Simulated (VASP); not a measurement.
Wanted: the native input for a VASP 6.6.1 run.

```
Task                   : single point
Functional             : PBE
Potentials or basis    : VASP PAW PBE potentials, release 64 (Ge_d, Se)
Cutoff                 : 520 eV
k mesh                 : 1 × 1 × 1
Occupations            : gaussian, width 0.01 eV
Spin                   : no spin polarisation
Further INCAR settings : ALGO = Normal; EDIFF = 1e-06; NBANDS = 17
```

The structure of GeSe (Germanium monoselenide) lies in POSCAR:

```
GeSe
1.0
    9.0000000000      0.0000000000      0.0000000000
    0.0000000000      9.0000000000      0.0000000000
    0.0000000000      0.0000000000     12.0000000000
Ge Se
1 1
Direct
    0.5005330000      0.5013190000      0.4146840000
    0.4994860000      0.4990480000      0.5937350000
```

The cell isn't the ideal one: atoms moved at random, drawn with an rms of 0.05 Å.

These files were run (other wordings do the same):

INCAR

```
  PREC = Accurate
  ENCUT = 520
  EDIFF = 1E-6
  ISMEAR = 0
  SIGMA = 0.01
  LREAL = False
  LASPH = True
  NELM = 100
  ALGO = Normal
  ISIF = 2
  LWAVE = False
  LCHARG = False
  GGA = PE
  NBANDS = 17
```

KPOINTS

```
regular mesh
0
Gamma
  1 1 1
```

Potentials or basis: VASP PAW PBE potentials, release 64 (Ge_d, Se).

Command:

```sh
$ cat potpaw_PBE.64/Ge_d/POTCAR potpaw_PBE.64/Se/POTCAR > POTCAR
$ mpirun -np 1 vasp_gam > vasp.out
```

Results of the run:

- Largest force: 0.224 eV/Å
- Gap between the frontier levels: 3.38 eV

Run time: 44 s on 1 thread of Intel(R) Xeon(R) Platinum 8488C (Sapphire Rapids), with other jobs on the host, peak memory 0.74 GiB.
